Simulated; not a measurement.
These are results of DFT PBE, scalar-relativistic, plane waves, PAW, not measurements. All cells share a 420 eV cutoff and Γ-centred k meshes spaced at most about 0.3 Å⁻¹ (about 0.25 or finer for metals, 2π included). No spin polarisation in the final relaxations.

These are static total energies at zero pressure. All come from trial cells, and lower structures may exist.

**Question.** Order these relaxed structures of Li3Pb by energy, lowest first, with the energy over the lowest of them.
A.

```
Li Pb
1.0
     5.37106    0.00000    0.00000
     0.00000    5.37106    0.00000
     0.00000    0.00000    5.37106
Li Pb
6 2
Direct
  0.25000 0.50000 0.00000
  0.75000 0.50000 0.00000
  0.00000 0.25000 0.50000
  0.00000 0.75000 0.50000
  0.50000 0.00000 0.25000
  0.50000 0.00000 0.75000
  0.00000 0.00000 0.00000
  0.50000 0.50000 0.50000
```

B.

```
Li Pb
1.0
     4.01449    2.31777    2.72893
    -4.01449    2.31777    2.72893
     0.00000   -4.63553    2.72893
Li Pb
6 2
Direct
  0.97070 0.25000 0.52930
  0.02930 0.75000 0.47070
  0.75000 0.47070 0.02930
  0.25000 0.52930 0.97070
  0.47070 0.02930 0.75000
  0.52930 0.97070 0.25000
  0.50000 0.50000 0.50000
  0.00000 0.00000 0.00000
```

**Answer.** B (0 meV/atom), A (12 meV/atom). Forms: B R-3c; A A15 type, Pm-3n. Counting all near atoms (those within 1.25 times the shortest distance at each site; a plus sign parts nearer from farther groups): B has Li 12, Pb 12; A has Li 2+12, Pb 12.

For metals, differences of a few meV/atom aren't resolved. These runs have no spin–orbit coupling, which can matter for Pb. Cells relaxed within their symmetry can be saddle points. The R-3c cell of Li3Pb came from shaking the Pm-3n one. The part of the Crystallography Open Database at hand lists Li3Pb in space group No. 225, which no cell shown has. Some types were kept out of the candidates beforehand, so the set may lack a known form.

Time and hardware: of two of the runs behind this (PBE cell relaxation; inputs of 8 atoms), the shorter needed 32 s of wall time and the longer 37 s, on one thread of Arm Neoverse V1. Launch command: `dft run input.yaml --threads 1 --pin off --max-ram 2048MiB --backend cpu --events-out ev --progress --plain --runs-dir out`. The hosts were shared with other jobs. The program was a development build.
